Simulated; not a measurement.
Molecular dynamics on a 1×1×1 supercell (4 atoms) of AlInAs₂ (ordering on zincblende), relaxed with r2SCAN. Forces come from r2SCAN: Langevin thermostat and barostat (NPT), 1000 K, steps of 2 fs. Classical nuclei, no spin polarisation; a few dozen steps show the first response, not equilibrium. The structure comes from a prototype and may be hypothetical.

```yaml
crystal:
  lattice:
    - [2.0822857806, 1.202208256, 6.808390911]
    - [-2.0822857806, 1.202208256, 6.808390911]
    - [0.0, -2.404416512, 6.808390911]
  atoms:
    - { symbol: Al, position: [1.0002529263, 0.0002529263, 0.0002529263] }
    - { symbol: In, position: [0.499340101, 0.499340101, 0.499340101] }
    - { symbol: As, position: [0.3698769351, 0.3698769351, 0.3698769351] }
    - { symbol: As, position: [0.8805300376, 0.8805300376, 0.8805300376] }
kpoints:
  mp_grid: { grid: [4, 4, 4] }
hamiltonian:
  xc: r2scan
scf:
  occupations: { method: fermi_dirac, width: 0.086 }
md:
  ensemble: npt_langevin
  temperature: 1000
  timestep: 2.0
  n_steps: 40
  initial_velocities: maxwell_boltzmann
  seed: 2897
```

Run as `dft run input.yaml --threads 4 --pin off --max-ram 3686MiB --backend cpu --events-out ev --progress --plain --runs-dir out`.

```csv
step,t (fs),T (K),free energy F from step 0 (meV/atom),kinetic energy (meV/atom),pressure (GPa),volume (Å³/atom),largest force (eV/Å)
0,0,750,0.0,96.9,0.45,25.57,0.03
1,2,590,0.3,76.3,0.35,25.57,0.12
2,4,737,1.0,95.3,0.43,25.57,0.20
3,6,801,2.4,103.5,0.48,25.57,0.29
4,8,851,4.4,110.0,0.51,25.58,0.39
5,10,699,6.7,90.4,0.41,25.59,0.48
6,12,756,9.0,97.7,0.44,25.60,0.57
7,14,872,11.4,112.7,0.49,25.61,0.66
8,16,850,14.4,109.8,0.46,25.63,0.77
9,18,843,17.8,108.9,0.44,25.65,0.90
10,20,972,21.5,125.7,0.48,25.67,1.03
11,22,1045,25.1,135.1,0.49,25.70,1.17
12,24,1072,28.7,138.6,0.51,25.71,1.28
13,26,1013,31.6,131.0,0.49,25.71,1.36
14,28,947,33.6,122.5,0.46,25.70,1.39
15,30,994,34.6,128.5,0.49,25.70,1.38
16,32,922,34.9,119.2,0.44,25.69,1.34
17,34,942,35.5,121.7,0.43,25.69,1.31
18,36,945,36.2,122.1,0.38,25.70,1.28
19,38,858,37.0,110.9,0.24,25.72,1.24
20,40,910,38.8,117.7,0.19,25.74,1.21
21,42,1021,41.2,131.9,0.19,25.76,1.17
22,44,847,43.2,109.4,0.10,25.75,1.13
23,46,894,45.2,115.6,0.20,25.72,1.08
24,48,936,48.0,120.9,0.29,25.68,1.06
25,50,949,50.9,122.7,0.37,25.64,1.05
26,52,934,54.0,120.7,0.46,25.58,1.06
27,54,876,57.3,113.2,0.52,25.54,1.08
28,56,836,61.0,108.1,0.61,25.48,1.10
29,58,824,65.3,106.6,0.80,25.41,1.13
30,60,835,69.9,107.9,1.03,25.31,1.16
31,62,857,74.9,110.8,1.30,25.22,1.22
32,64,892,79.5,115.3,1.62,25.10,1.28
33,66,814,83.4,105.2,1.89,24.99,1.32
34,68,1018,87.7,131.6,2.30,24.88,1.34
35,70,1079,93.1,139.5,2.65,24.77,1.35
36,72,819,99.2,105.9,2.81,24.67,1.38
37,74,830,105.4,107.3,3.11,24.57,1.43
38,76,876,111.9,113.3,3.49,24.46,1.51
39,78,733,118.8,94.7,3.83,24.32,1.60
40,80,737,125.3,95.3,4.32,24.17,1.68
```

The temperature starts at 750 K, is lowest at step 1 (590 K, 2 fs) and ends at 737 K. The first value is 3/4 of the setting, since velocities are drawn without the motion of the centre of mass and T is counted over all atoms.

Positions (Å) and forces (eV/Å) at step 40:
```
cell (Å): 2.044 1.180 6.682; -2.044 1.180 6.682; 0.000 -2.360 6.682
Al   1.606   0.793   6.586    -0.301   1.099   0.510
In   0.103  -0.074  10.002    -0.267   1.345  -0.796
As  -0.484  -0.240   7.424     0.763  -0.821  -0.090
As   0.085   0.106  17.651    -0.195  -1.622   0.376
```

The r2SCAN dynamics run behind this (4 atoms in its input) needed 7.1 min on 4 threads (processor not recorded). The program was a development build.
